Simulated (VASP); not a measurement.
# Sc3AlN (Pm-3m) in VASP: single point with HSE06

Aim: the single point of Sc3AlN with HSE06.

Everything below comes from runs of VASP 6.6.1. Logs are shortened: lines on timing, memory, paths and dates and some standing lists are left out, and cuts for length are marked.

### Step 1. The structure

Symmetry: Pm-3m, No. 221, cubic system. The conventional cell has a = 4.309 Å, b = 4.309 Å, c = 4.309 Å, α = 90.00°, β = 90.00°, γ = 90.00°. Al (site symmetry m-3m) is surrounded by 12 Sc at 3.05 Å. N (site symmetry m-3m) is surrounded by 6 Sc at 2.15 Å. Around Sc (site symmetry 4/mmm) lie 2 N at 2.15 Å.

The cell was built by a generator and needn't be a form met in nature.

### Step 2. Single point, HSE06

Contents of POSCAR:

```
Sc3AlN
1.0
    4.3094170000      0.0000000000      0.0000000000
    0.0000000000      4.3094170000      0.0000000000
    0.0000000000      0.0000000000      4.3094170000
Al N Sc
1 1 3
Direct
    0.0000000000      0.0000000000      0.0000000000
    0.5000000000      0.5000000000      0.5000000000
    0.5000000000      0.5000000000      0.0000000000
    0.0000000000      0.5000000000      0.5000000000
    0.5000000000      0.0000000000      0.5000000000
```

Contents of INCAR.step1:

```
PREC     = Accurate       # precision mode
ENCUT    = 520            # plane-wave cutoff, eV
EDIFF    = 1E-5           # SCF threshold, eV
ISMEAR   = -1             # smearing method
SIGMA    = 0.1            # smearing width, eV
LREAL    = False          # projectors in reciprocal space
LASPH    = True           # aspherical terms in the spheres
NELM     = 80             # most SCF steps
ALGO     = Normal         # electronic algorithm
ISIF     = 2              # what is computed and relaxed
LWAVE    = True           # write WAVECAR
NBANDS   = 28             # bands
GGA      = PE             # functional
```

Contents of INCAR.step2:

```
PREC     = Accurate       # precision mode
ENCUT    = 520            # plane-wave cutoff, eV
EDIFF    = 1E-7           # SCF threshold, eV
ISMEAR   = -1             # smearing method
SIGMA    = 0.1            # smearing width, eV
LREAL    = False          # projectors in reciprocal space
LASPH    = True           # aspherical terms in the spheres
NELM     = 80             # most SCF steps
ALGO     = Normal         # electronic algorithm
ISIF     = 2              # what is computed and relaxed
LWAVE    = False          # write WAVECAR
LCHARG   = True           # write CHGCAR
GGA      = PE             # functional
LHFCALC  = True           # exact exchange
HFSCREEN = 0.2079         # screening, 1/A
PRECFOCK = Fast         
LELF     = True           # ELF
LVHAR    = True         
NBANDS   = 28             # bands
ISTART   = 1
```

Contents of KPOINTS:

```
Automatic mesh
0
Gamma
  3 3 3
```

Potentials or basis: VASP PAW PBE potentials, release 64 (Al, N, Sc_sv).

Started as:

```bash
$ cat potpaw_PBE.64/Al/POTCAR potpaw_PBE.64/N/POTCAR potpaw_PBE.64/Sc_sv/POTCAR > POTCAR
$ cp INCAR.step1 INCAR
$ mpirun -np 1 vasp_std > vasp.out
$ cp INCAR.step2 INCAR
$ mpirun -np 1 vasp_std > vasp.out
```

OUTCAR:

```text
PREC = Accurate
   ENCUT = 520
   EDIFF = 1E-7
   ISMEAR = -1
   LREAL = False
   LASPH = True
   NELM = 80
   ISIF = 2
   GGA = PE
   LHFCALC = True
   HFSCREEN = 0.2079
   PRECFOCK = Fast
   ISTART = 1

 ion  position               nearest neighbor table
   1  0.000  0.000  0.000-   3 3.05   4 3.05   5 3.05   4 3.05   5 3.05   3 3.05   4 3.05   4 3.05
                             3 3.05   5 3.05   5 3.05   3 3.05
   2  0.500  0.500  0.500-   3 2.15   4 2.15   5 2.15   3 2.15   5 2.15   4 2.15
   3  0.500  0.500  0.000-   2 2.15   2 2.15   4 3.05   5 3.05   1 3.05   4 3.05   5 3.05   1 3.05
                             5 3.05   5 3.05   1 3.05   4 3.05   4 3.05   1 3.05
   4  0.000  0.500  0.500-   2 2.15   2 2.15   3 3.05   5 3.05   1 3.05   3 3.05   1 3.05   5 3.05
                             1 3.05   1 3.05   3 3.05   5 3.05   3 3.05   5 3.05
   5  0.500  0.000  0.500-   2 2.15   2 2.15   3 3.05   4 3.05   1 3.05   3 3.05   1 3.05   3 3.05
                             4 3.05   3 3.05   1 3.05   4 3.05   1 3.05   4 3.05

  LATTYP: Found a simple cubic cell.
 ALAT       =     4.3094170000

  Lattice vectors:

 A1 = (   4.3094170000,   0.0000000000,   0.0000000000)
 A2 = (   0.0000000000,   4.3094170000,   0.0000000000)
 A3 = (   0.0000000000,   0.0000000000,   4.3094170000)

Analysis of symmetry for initial positions (statically):
=====================================================================
 Subroutine PRICEL returns:
 Original cell was already a primitive cell.

 Routine SETGRP: Setting up the symmetry group for a
 simple cubic supercell.

 Subroutine GETGRP returns: Found 48 space group operations
 (whereof 48 operations were pure point group operations)
 out of a pool of 48 trial point group operations.

The static configuration has the point symmetry O_h .

Analysis of symmetry for dynamics (positions and initial velocities):
=====================================================================
 Subroutine PRICEL returns:
 Original cell was already a primitive cell.

 Routine SETGRP: Setting up the symmetry group for a
 simple cubic supercell.

 Subroutine GETGRP returns: Found 48 space group operations
 (whereof 48 operations were pure point group operations)
 out of a pool of 48 trial point group operations.

The dynamic configuration has the point symmetry O_h .

 Subroutine INISYM returns: Found 48 space group operations
 (whereof 48 operations are pure point group operations),
 and found     1 'primitive' translations

----------------------------------------------------------------------------------------

                                     Primitive cell

  volume of cell :      80.0305

  direct lattice vectors                    reciprocal lattice vectors
     4.309417000  0.000000000  0.000000000     0.232049950  0.000000000  0.000000000
     0.000000000  4.309417000  0.000000000     0.000000000  0.232049950  0.000000000
     0.000000000  0.000000000  4.309417000     0.000000000  0.000000000  0.232049950

  length of vectors
     4.309417000  4.309417000  4.309417000     0.232049950  0.232049950  0.232049950

  position of ions in fractional coordinates (direct lattice)
     0.000000000  0.000000000  0.000000000
     0.500000000  0.500000000  0.500000000
     0.500000000  0.500000000  0.000000000
     0.000000000  0.500000000  0.500000000
     0.500000000  0.000000000  0.500000000

  ion indices of the primitive-cell ions
   primitive index   ion index
                 1           1
                 2           2
                 3           3
                 4           4
                 5           5

----------------------------------------------------------------------------------------

 KPOINTS: Automatic mesh

Automatic generation of k-mesh.
 Grid dimensions read from file:
 generate k-points for:    3    3    3

 Generating k-lattice:

  Cartesian coordinates                     Fractional coordinates (reciprocal lattice)
     0.077349983  0.000000000  0.000000000     0.333333333  0.000000000  0.000000000
     0.000000000  0.077349983  0.000000000     0.000000000  0.333333333  0.000000000
     0.000000000  0.000000000  0.077349983     0.000000000  0.000000000  0.333333333

  Length of vectors
     0.077349983  0.077349983  0.077349983

  Shift w.r.t. Gamma in fractional coordinates (k-lattice)
     0.000000000  0.000000000  0.000000000

 Subroutine IBZKPT returns following result:
 ===========================================

 Found      4 irreducible k-points:

 Following reciprocal coordinates:
            Coordinates               Weight
  0.000000  0.000000  0.000000      1.000000
  0.333333  0.000000  0.000000      6.000000
  0.333333  0.333333  0.000000     12.000000
  0.333333  0.333333  0.333333      8.000000
   k-points           NKPTS =      4   k-points in BZ     NKDIM =     27   number of bands    NBANDS=     28
   number of dos      NEDOS =    301   number of ions     NIONS =      5
   total plane-waves  NPLWV =  32768
   dimension x,y,z NGX =    32 NGY =   32 NGZ =   32
   dimension x,y,z NGXF=    64 NGYF=   64 NGZF=   64
   ions per type =               1   1   3
   NGX,Y,Z   is equivalent  to a cutoff of  12.34, 12.34, 12.34 a.u.
   NGXF,Y,Z  is equivalent  to a cutoff of  24.69, 24.69, 24.69 a.u.
 SYSTEM =  unknown system
   PREC   = accura    normal or accurate (medium, high low for compatibility)
   ISTART =      1    job   : 0-new  1-cont  2-samecut
   ICHARG =      0    charge: 1-file 2-atom 10-const
   ISPIN  =      1    spin polarized calculation?
   LNONCOLLINEAR =      F non collinear calculations
   LSORBIT =      F    spin-orbit coupling
   LASPH  =      T    aspherical Exc in radial PAW
   ENCUT  =  520.0 eV  38.22 Ry    6.18 a.u.   8.01  8.01  8.01*2*pi/ulx,y,z
   NELM   =     80;   NELMIN=  2; NELMDL=  0     # of ELM steps
   EDIFF  = 0.1E-06   stopping-criterion for ELM
   LREAL  =      F    real-space projection
   EDIFFG = 0.1E-05   stopping-criterion for IOM
   NSW    =      0    number of steps for IOM
   IBRION =     -1    ionic relax: 0-MD 1-quasi-New 2-CG
   NFREE  =      0    steps in history (QN), initial steepest desc. (CG)
   ISIF   =      2    stress and relaxation
   ISYM   =      3    0-nonsym 1-usesym 2-fastsym
   POTIM  = 0.5000    time-step for ionic-motion
   TEBEG  =    0.0;   TEEND  =   0.0 temperature during run
   PSTRESS=    0.0 pullay stress
   NELECT =      41.0000    total number of electrons
   NUPDOWN=      -1.0000    fix difference up-down
   EMIN   =  10.00;   EMAX   =-10.00  energy-range for DOS
   EFERMI =   0.00;   METHOD = LEGACY
   ISMEAR =    -1;   SIGMA  =   0.10  broadening in eV -4-tet -1-fermi 0-gaus
   EFERMI_NEDOS =   21; number of points for ismear=-14 and -15
   IALGO  =     38    algorithm
   IMIX   =      1    mixing-type and parameters
     AMIX     =   0.40;   BMIX     =  1.00
     AMIX_MAG =   1.60;   BMIX_MAG =  1.00
  volume/ion in A,a.u.               =      16.01       108.01
  Fermi-wavevector in a.u.,A,eV,Ry     =   1.309939  2.475425 23.346768  1.715939
  Thomas-Fermi vector in A             =   2.440503
   LORBIT       =      0    0 simple, 1 ext, 2 COOP (PROOUT), +10 PAW based schemes
   GGA     = PE    functional components
   LHFCALC =     T    Hartree Fock is set to
   PRECFOCK=fast      Normal, Fast or Accurate (Low or Medium for compatibility)
   ENCUT4O =  -1.0   cutoff for four orbital integrals eV
   NKREDX  =     1    reduce k-point grid by
   NKREDY  =     1    reduce k-point grid by
   NKREDZ  =     1    reduce k-point grid by
   AEXX    =    0.2500 exact exchange contribution
   HFSCREEN=    0.2079 screening length (either q_TF or 0.3 A-1)
   HFSCREENC=   0.2079 screening length for correlation (either q_TF or 0.3 A-1)
   ENCUTFOCK=  -1.0 apply spherical cutoff to Coloumb kernel
   IVDW    =     0    specifies the selected vdW correction
   LEPSILON=     F    determine dielectric tensor
   LRPA    =     F    only Hartree local field effects (RPA)
 non-spin polarized calculation
  energy-cutoff  :      520.00
  volume of cell :       80.03
 maximum number of plane-waves:      2156
  NGX = 18; NGY = 18; NGZ = 18

 number of electron      41.0000007 magnetization

 Free energy of the ion-electron system (eV)
  ---------------------------------------------------
  ext. energy  EPLUGINS =         0.00000000
  ---------------------------------------------------
  free energy    TOTEN  =       -42.50286956 eV

  energy without entropy =      -42.48577217  energy(sigma->0) =      -42.49432087

 E-fermi :   6.2653     XC(G=0):  -8.9807

 val. band max:        6.0161148556   @ k =   0.3333   0.0000   0.0000
 cond. band min:       6.8979289100   @ k =   0.3333   0.3333   0.0000
 fundamental gap:      0.8818140544
 Fermi energy:         6.2652750689

 k-point     1 :       0.0000    0.0000    0.0000
  band No.  band energies     occupation
      1     -47.4706      2.00000
      2     -47.3112      2.00000
      3     -47.3112      2.00000
      4     -24.8552      2.00000
      5     -24.8552      2.00000
      6     -24.8552      2.00000
[... 20 lines left out ...]
     27       9.3492      0.00000
     28       9.3492      0.00000

 k-point     2 :       0.3333    0.0000    0.0000
  band No.  band energies     occupation
      1     -47.4366      2.00000
      2     -47.3446      2.00000
      3     -47.3107      2.00000
      4     -24.7808      2.00000
      5     -24.7808      2.00000
      6     -24.7493      2.00000
[... 20 lines left out ...]
     27      10.2847      0.00000
     28      10.4057      0.00000

 k-point     3 :       0.3333    0.3333    0.0000
  band No.  band energies     occupation
      1     -47.4083      2.00000
      2     -47.3502      2.00000
      3     -47.3319      2.00000
      4     -24.9453      2.00000
      5     -24.6956      2.00000
      6     -24.6740      2.00000
[... 20 lines left out ...]
     27       9.8726      0.00000
     28      10.0055      0.00000

 k-point     4 :       0.3333    0.3333    0.3333
  band No.  band energies     occupation
      1     -47.3894      2.00000
      2     -47.3495      2.00000
      3     -47.3495      2.00000
      4     -25.1829      2.00000
      5     -24.6873      2.00000
      6     -24.6797      2.00000
[... 20 lines left out ...]
     27       9.8501      0.00000
     28       9.8501      0.00000

------------------------ aborting loop because EDIFF is reached ----------------------------------------

  FORCE on cell =-STRESS in cart. coord.  units (eV):
  Direction    XX          YY          ZZ          XY          YZ          ZX
  --------------------------------------------------------------------------------------
  -------------------------------------------------------------------------------------
  Total        4.1404467      4.1404467      4.1404467      0.0000000      0.0000000     -0.0000000
  in kB       82.8900155     82.8900155     82.8900155      0.0000000      0.0000000     -0.0000000
  external PRESSURE =      82.8900155 kB  Pullay stress =       0.0000000 kB

 VOLUME and BASIS-vectors are now :
 -----------------------------------------------------------------------------
  energy-cutoff  :      520.00
  volume of cell :       80.03
      direct lattice vectors                 reciprocal lattice vectors
     4.309417000  0.000000000  0.000000000     0.232049950  0.000000000  0.000000000
     0.000000000  4.309417000  0.000000000     0.000000000  0.232049950  0.000000000
     0.000000000  0.000000000  4.309417000     0.000000000  0.000000000  0.232049950

 POSITION                                       TOTAL-FORCE (eV/Angst)
 -----------------------------------------------------------------------------------
      0.00000      0.00000      0.00000         0.000000      0.000000      0.000000
      2.15471      2.15471      2.15471         0.000000      0.000000      0.000000
      2.15471      2.15471      0.00000         0.000000      0.000000      0.000000
      0.00000      2.15471      2.15471         0.000000      0.000000      0.000000
      2.15471      0.00000      2.15471         0.000000      0.000000      0.000000
 -----------------------------------------------------------------------------------
    total drift:                               -0.000007     -0.000004     -0.000002

  FREE ENERGIE OF THE ION-ELECTRON SYSTEM (eV)
  ---------------------------------------------------
  free  energy   TOTEN  =       -42.5028695564 eV

  energy  without entropy=      -42.4857721741  energy(sigma->0) =      -42.49432087
```

Run time: 6.3 min. Hardware: 1 thread of AMD EPYC 7R13 (Zen 3), shared host; peak memory 0.26 GiB.

What came out:

```
Free energy            : -42.5029 eV
Pressure               : 8.3 GPa
Band gap on the k mesh : none (metal or under the smearing width)
```

Caveat: the k mesh is coarse (spacing up to 0.49 Å⁻¹), so the values aren't converged, least of all with exact exchange; the PAW data sets were made with another functional, which shifts forces and pressure a little.
